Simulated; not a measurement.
# B (omega type): a single-point run

The task is a single-point run on B (omega type). The structure is shown as the input types it.

Method: DFT, PBE, norm-conserving pseudopotentials, the program's default files, scalar-relativistic.

3 further runs of the same task are left out: 3 that didn't finish.

## Step 1: Starting point

Symmetry: P6/mmm, No. 191, hexagonal system. The conventional cell has a = 4.666 Å, b = 4.666 Å, c = 2.873 Å, α = 90.00°, β = 90.00°, γ = 120.00°. B (site symmetry 6/mmm) has 14 B at 2.87 to 3.05 Å as nearest neighbours. B (site symmetry -6m2) is surrounded by 11 B at 2.69 to 3.05 Å.

Coordinates:

```cif
data_structure
_symmetry_space_group_name_H-M 'P 1'
_symmetry_Int_Tables_number 1
_cell_length_a 4.6658
_cell_length_b 4.6658
_cell_length_c 2.8728
_cell_angle_alpha 90.000
_cell_angle_beta 90.000
_cell_angle_gamma 120.000
_cell_volume 54.16
loop_
_atom_site_label
_atom_site_type_symbol
_atom_site_fract_x
_atom_site_fract_y
_atom_site_fract_z
_atom_site_occupancy
B1 B 0.00000 0.00000 0.00000 1
B2 B 0.33333 0.66667 0.50000 1
B3 B 0.66667 0.33333 0.50000 1
```

## Step 2: The calculation

Contents of input.yaml:

```yaml
crystal:
  lattice:
    - [4.66577381, 0.0, 0.0]
    - [-2.3328869, 4.04067865, 0.0]
    - [0.0, 0.0, 2.87275986]
  atoms:
    - { symbol: B, position: [0.0, 0.0, 0.0] }
    - { symbol: B, position: [0.3333333333, 0.6666666667, 0.5] }
    - { symbol: B, position: [0.6666666667, 0.3333333333, 0.5] }
kpoints:
  mp_grid: { grid: [12, 12, 16] }
scf:
  occupations: { method: fermi_dirac, width: 0.05 }
  max_iter: 80
hamiltonian:
  xc: pbe
  pseudopotentials: { kind: nc }
output:
  forces: true
  stress: true
  eigenvalues: true
```

Command:

```
dft run input.yaml --threads 1 --pin off --max-ram 3072MiB --backend cpu --events-out ev --progress --plain --runs-dir out
```

Q: Will this input give a usable result? If not, why, and what should change?

The run converged and reported no error. It gives a pressure of -21 GPa, which is large.

All or some distances are much too long for bonding. The shortest distance in the input is 2.69 Å, between atoms 2 (B) and 3 (B).

What to do: start from sensible bond lengths.

Of two timed runs behind this (inputs of 3 atoms), the shorter took 7.9 s of wall time and the longer 18 s, on one thread of Arm Neoverse V1. The hosts were shared, so the times are rough. The program was a development build.
